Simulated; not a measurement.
Levels of theory for AgAlO₂ (ordering on rocksalt)

All numbers come from an electronic-structure code. Note: simulated data, non-magnetic, for a generated structure that need not be the stable one.

Structure: AgAlO₂, ordered on the rocksalt lattice (R-3m) with 4 atoms a cell, at its r2SCAN minimum. It is trigonal, R-3m (No. 166); conventional cell a = 2.859 Å, c = 17.663 Å, 10.42 Å³ an atom. Around Ag lie 6 O at 2.57 Å; around Al lie 6 O at 1.92 Å; around O lie 3 Al at 1.92 Å and 3 Ag at 2.57 Å.

Relaxed lattice by functional, symmetry kept:
```json
{"functional": "PBE", "k mesh": "10×10×10", "a (Å)": "2.893", "c (Å)": "17.925", "volume (Å³/atom)": "10.83"}
{"functional": "r2SCAN", "k mesh": "10×10×10", "a (Å)": "2.859", "c (Å)": "17.663", "volume (Å³/atom)": "10.42"}
{"functional": "PBEsol", "k mesh": "10×10×10", "a (Å)": "2.858", "c (Å)": "17.615", "volume (Å³/atom)": "10.38"}
{"functional": "LDA", "k mesh": "10×10×10", "a (Å)": "2.825", "c (Å)": "17.408", "volume (Å³/atom)": "10.03"}
```

On this one geometry the levels give:
```tsv
level	k mesh	gap (eV)	kind	edges	least direct gap (eV)
LDA	10×10×10	0.88	indirect	(-0.010, 0.193, -0.203) → Γ	1.90
PBE	10×10×10	0.94	indirect	Γ–S₀ (0.59) → Γ	1.95
PBE+SOC	10×10×10	0.93	indirect	(-0.010, 0.193, -0.203) → Γ	1.94
r2SCAN	10×10×10	1.40	indirect	(-0.010, 0.193, -0.203) → Γ	2.44
HSE06	8×8×8	2.35	indirect	(-0.010, 0.193, -0.203) → Γ	3.38
HSE06+SOC	6×6×6	2.34	indirect	(-0.010, 0.193, -0.203) → Γ	3.37
DDH-PBE0	8×8×8	2.40	indirect	(-0.010, 0.193, -0.203) → Γ	3.42
PBE0	8×8×8	3.07	indirect	(-0.010, 0.193, -0.203) → Γ	4.10
Hartree-Fock	8×8×8	10.82	indirect	(-0.010, 0.193, -0.203) → Γ	11.87
```
PBE, PBE+SOC: smearing of 0.02 eV; the others have fixed occupations.
Wave cutoffs: 420 eV, 500 eV (r2SCAN).
Points off the special ones are mesh points or PBE's searched band edges, reused at the other levels.

HSE06 gives an indirect gap of 2.35 eV, from k = (-0.010, 0.193, -0.203) to Γ; the least direct gap is 3.38 eV at Γ. Spin-orbit coupling changes the PBE gap by -0.01 eV, to 0.93 eV.

r2SCAN covers 32 % of the step from PBE to HSE06, while HSE06 needs about 30 times r2SCAN's cost (on a coarser mesh). All these functionals give a gap of the same kind, indirect.

PBE (ground state on 8×8×8): ε∞: 5.28 along x and y, 6.64 along z. Born charges, averaged over directions: Ag +1.41, Al +3.11, O -2.26 e.

Only the levels marked +SOC include spin-orbit coupling.

Coordinates of k points refer to the reciprocal vectors of the primitive cell of the runs.

Cost: 14 timed runs behind this (inputs of 4 atoms) took 6.2 s to 12 min of wall time each (median 77 s), on 2 threads of Arm Neoverse N1. Of these: LDA single point, 6.2 s; r2SCAN single point, 17 s; PBEsol relaxation, 32 s; r2SCAN relaxation, 76 s; PBE relaxation, 79 s; HSE06 single point, 8.9 min. Launch command: `dft run input.yaml --threads 2 --pin off --max-ram 2211MiB --backend cpu --events-out ev --progress --plain --runs-dir out`. The times give a sense of scale, and aren't a controlled comparison. The hosts were shared, so the times are rough. The program was a development build.
